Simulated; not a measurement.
Level of theory: DFT PBE, scalar-relativistic, plane waves, PAW. All cells share a 420 eV cutoff and Γ-centred k meshes spaced at most about 0.3 Å⁻¹ (about 0.25 or finer for metals, 2π included). No spin polarisation.

All energies are static (0 K, no zero-point motion).

Two relaxed structures of Be₂Cd₂S:

A.

Space group P-3m1 (No. 164). a = 3.673 Å, b = 3.673 Å, c = 7.538 Å, α = 90.00°, β = 90.00°, γ = 120.00°
```csv
atom,site,symmetry,x,y,z
Be,2d,3m.,0.3333,0.6667,0.5491
Cd,2d,3m.,0.3333,0.6667,0.2239
S,1a,-3m.,0.0000,0.0000,0.0000
```

B.

Space group I4/mmm (No. 139). a = 5.674 Å, b = 5.674 Å, c = 5.893 Å, α = 90.00°, β = 90.00°, γ = 90.00°
```tsv
atom	site	symmetry	x	y	z
Be	4e	4mm	0.0000	0.0000	0.6705
Cd	4c	mmm.	0.0000	0.5000	0.0000
S	2a	4/mmm	0.0000	0.0000	0.0000
```

Question: Which would you expect to be lower, and how large is the difference?

Answer: B is lower, by 18 meV/atom. A has space group P-3m1 (No. 164), 17.6 Å³/atom and no gap on its mesh; B has space group I4/mmm (No. 139), 19.0 Å³/atom and no gap. Counting Be or Cd atoms around S (for each partner element, those within 1.25 times its shortest distance or 1.15 times the sum of covalent radii, where it is the nearest in units of that sum or under 1.3; a plus sign parts groups by distance over the sum of covalent radii), A has S 6 and B has S 2+4. The lower one is the more open, so pressure narrows the difference. Even the lower one lies +0.24 eV/atom against the reference forms of the elements (uncorrected), so neither is stable at this level. In A, Be has 3 Be at 2.25 Å, 1 Cd at 2.45 Å and 3 Cd at 2.72 Å; Cd is surrounded by 1 Be at 2.45 Å, 3 S at 2.71 Å and 3 Be at 2.72 Å; around S lie 6 Cd at 2.71 Å. In B, Be is surrounded by 1 S at 1.94 Å, 1 Be at 2.01 Å, 4 Cd at 3.01 Å and 4 Cd at 3.44 Å; Cd is surrounded by 2 S at 2.84 Å, 2 Cd at 2.95 Å, 4 Be at 3.01 Å and 4 Be at 3.44 Å; S is surrounded by 2 Be at 1.94 Å and 4 Cd at 2.84 Å. Both come from invented guesses. The lowest form computed isn't among them: it has space group P4mm (No. 99), 17.9 Å³/atom and lies 0.32 eV/atom below the best shown.

The k mesh leaves some 4 meV/atom of noise in the energy of each metallic cell. Cells relaxed within their symmetry can be saddle points. Some candidate types were left out of the draw beforehand, so a known form may be missing.
